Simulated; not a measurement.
CaO (zincblende) at its r2SCAN geometry. The base run uses r2SCAN on a modest mesh; each further run changes one setting, sensibly or not. Doubtful ones may also carry a cap on iterations. All numbers are computed, and spin polarisation is off unless an edit sets a moment.

Base input:
```yaml
crystal:
  lattice:
    - [0.0, 2.6067317416, 2.6067317416]
    - [2.6067317416, 0.0, 2.6067317416]
    - [2.6067317416, 2.6067317416, 0.0]
  atoms:
    - { symbol: Ca, position: [0.0, 0.0, 0.0] }
    - { symbol: O, position: [0.25, 0.25, 0.25] }
kpoints:
  mp_grid: { grid: [6, 6, 6] }
hamiltonian:
  xc: r2scan
scf:
  occupations: { method: fixed }
  n_extra_bands: 4
output:
  forces: true
  stress: true
  eigenvalues: true
```

Base results:
```
Basis set: ecut = 500 eV, 893 PW (Γ)
Symmetry: 24 space group operations
Space group: F-43m (ITA 216)
k-points: 16 of 216 (time reversal used)
SCF converged after 6 iterations
Free energy (F): -2393.596462 eV
Fermi energy:    4.327761 eV
--- Stress (GPa, compression-positive) ---
       -0.031109       0.000000       0.000000
        0.000000      -0.031109       0.000000
        0.000000       0.000000      -0.031109
  P = ⅓ Tr σ = -0.0311 GPa (-0.311 kbar)
--- Band table (eV; the first three rows and the last of 16) ---
  k-point 0: bands = […, -14.2918, -14.2918, -11.4178, 3.7125, 3.7125, 3.7125, 8.0874, 12.9848, 12.9848, 14.6278]
  k-point 1: bands = […, -14.3055, -14.3055, -11.1962, 3.4671, 3.7849, 3.7849, 8.9838, 12.7162, 12.7162, 14.2305]
  k-point 2: bands = […, -14.3328, -14.3328, -10.8447, 3.3058, 3.9151, 3.9151, 10.4185, 12.6535, 12.6535, 13.5967]
  k-point 15: bands = […, -14.4893, -14.4348, -10.4747, 3.2520, 4.0043, 4.3278, 9.7203, 11.4145, 13.6352, 14.2943]
```
The gap over this mesh is 3.760 eV.

Command: `dft run input.yaml --threads 4 --pin off --max-ram 3686MiB --backend cpu --events-out ev --progress --plain --runs-dir out`. It took 0.85 s on 4 threads of Arm Neoverse V1 (shared host), load about 0.8 per core; peak host memory 0.36 GiB.

Task: What happens with this change?
```yaml
scf:
  occupations: { method: cold, width: 0.2 }
```

Result: Energy, stress and gap stay within 1 meV an atom, 0.1 GPa and 0.005 eV of the base. The width is small against the gap, so it doesn't matter.

Task: Predict the outcome of this edit.
```yaml
hamiltonian:
  dispersion: rvv10
```

Result: The mean stress moves by -0.69 GPa and the gap on the mesh by -0.092 eV (to 3.668).
Lines that differ from the base's log, and the results:
```
SCF converged after 6 iterations
Free energy (F): -2392.576747 eV
Fermi energy:    4.302668 eV
--- Stress (GPa, compression-positive) ---
       -0.724353       0.000000       0.000000
        0.000000      -0.724353       0.000000
        0.000000       0.000000      -0.724353
  P = ⅓ Tr σ = -0.7244 GPa (-7.244 kbar)
--- Band table (eV; the first three rows and the last of 16) ---
  k-point 0: bands = […, -14.2793, -14.2793, -11.4424, 3.6885, 3.6885, 3.6885, 7.9706, 12.9727, 12.9727, 14.6069]
  k-point 1: bands = […, -14.2931, -14.2931, -11.2179, 3.4346, 3.7610, 3.7610, 8.8745, 12.6966, 12.6966, 14.2022]
  k-point 2: bands = […, -14.3205, -14.3205, -10.8632, 3.2672, 3.8911, 3.8911, 10.3193, 12.6283, 12.6283, 13.5374]
  k-point 15: bands = […, -14.4785, -14.4234, -10.4904, 3.2176, 3.9772, 4.3027, 9.6288, 11.3628, 13.6214, 14.2860]
```

Task: The input is altered as follows. How does the run end?
```yaml
scf:
  mixing: { beta: 0.005 }
  max_iter: 54
```

Result: It converges in 7 iterations against the base's 6. This key steers the way to the solution, not the solution: the results stay as they were.

Task: The input is altered as follows. How does the run end?
```yaml
scf:
  mixing: { beta: 1.0 }
  max_iter: 54
```

Result: It converges in 6 iterations, as the base does. This key steers the way to the solution, not the solution: the results stay as they were.

Task: These lines are set or replaced. What follows?
```yaml
scf:
  convergence: { dr2_threshold: 0.01 }
  max_iter: 88
```

Result: It converges in 6 iterations, as the base does. Even so loose a threshold leaves the results unchanged here, which can't be counted on.
```
Warning: scf.convergence.dr2_threshold = 1e-2 eV is looser than this run's default, which is 1e-7 eV or tighter. The error in the forces grows as the threshold's square root, so leave the key out unless less accurate forces are enough
```

Task: What happens with this change?
```yaml
scf:
  occupations: { method: cold, width: 0.05 }
```

Result: Energy, stress and gap stay within 1 meV an atom, 0.1 GPa and 0.005 eV of the base. The width is small against the gap, so it doesn't matter.
